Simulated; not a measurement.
Method: DFT PBE, scalar-relativistic, plane waves, PAW, and for the lanthanide a 4f-in-core norm-conserving potential. Cutoff 660 eV, Γ-centred meshes of about 0.25 Å⁻¹ or finer for metals and 0.3 Å⁻¹ for insulators (2π included), Gaussian smearing. No spin polarisation.

Temperature and zero-point effects are left out.

Two forms of NdGa₂ were relaxed alike.

A.

Space group P4/nmm:1 (No. 129). a = 4.382 Å, b = 4.382 Å, c = 7.097 Å, α = 90.00°, β = 90.00°, γ = 90.00°
```json
{"atom": "Nd", "site": "2c", "symmetry": "4mm", "x": "0.0000", "y": "0.5000", "z": "0.6803"}
{"atom": "Ga", "site": "2c", "symmetry": "4mm", "x": "0.0000", "y": "0.5000", "z": "0.2431"}
{"atom": "Ga", "site": "2a", "symmetry": "-4m2", "x": "0.0000", "y": "0.0000", "z": "0.0000"}
```

B.

Space group Fd-3m:1 (No. 227). a = 7.961 Å, b = 7.961 Å, c = 7.961 Å, α = 90.00°, β = 90.00°, γ = 90.00°
| atom | site | symmetry | x | y | z |
| --- | --- | --- | --- | --- | --- |
| Nd | 8b | -43m | 0.0000 | 0.0000 | 0.5000 |
| Ga | 16c | .-3m | 0.1250 | 0.1250 | 0.1250 |

Task: Which is lower in energy, and by how much?

Result: B is lower, by 26 meV/atom. A has the Cu2Sb type, space group P4/nmm (No. 129), 22.7 Å³/atom and no gap on its mesh; B has the cubic Laves (C15) type, space group Fd-3m (No. 227), 21.0 Å³/atom and no gap. Counting all near atoms (those within 1.25 times the shortest distance at each site; a plus sign parts nearer from farther groups; a slash parts the counts of unlike sites), A has Nd 9, Ga 4+5/4+8 and B has Nd 16, Ga 6+6. The denser one is the lower, and pressure would at first widen the difference. In A, around Nd lie 9 Ga at 3.10–3.15 Å, 1 Ga at 3.99 Å, 4 Nd at 4.02 Å and 4 Nd at 4.38 Å; around Ga on a site of symmetry 4mm lie 4 Ga at 2.79 Å and 5 Nd at 3.10–3.15 Å; around Ga on a site of symmetry -4m2 lie 4 Ga at 2.79 Å, 4 Ga at 3.10 Å and 4 Nd at 3.15 Å. In B, around Nd lie 12 Ga at 3.30 Å and 4 Nd at 3.45 Å; Ga has 6 Ga at 2.81 Å and 6 Nd at 3.30 Å. Both come from trial cells of a structure search, whose lowest cell (AlB2 type, P6/mmm, 22.6 Å³/atom) lies 122 meV/atom below the lower of the two. The part of the Crystallography Open Database at hand lists NdGa2 in space group No. 191, which no cell shown has.

For metals, differences of a few meV/atom aren't resolved. Cells relaxed within their symmetry can be saddle points. Some types were kept out of the candidates beforehand, so the set may lack a known form.

The lanthanide is trivalent by construction, without f bands, f moments or other valences.

Cost: 3 of the runs behind this (PBE cell relaxation; inputs of 3 to 6 atoms) took 98 s to 5.6 min of wall time each, on one thread of Intel Xeon Platinum 8259CL (Skylake/Cascade Lake). Launch command: `dft run input.yaml --threads 1 --pin off --max-ram 2816MiB --backend cpu --events-out ev --progress --plain --runs-dir out`. The hosts were shared, so the times are rough. The program was a development build.
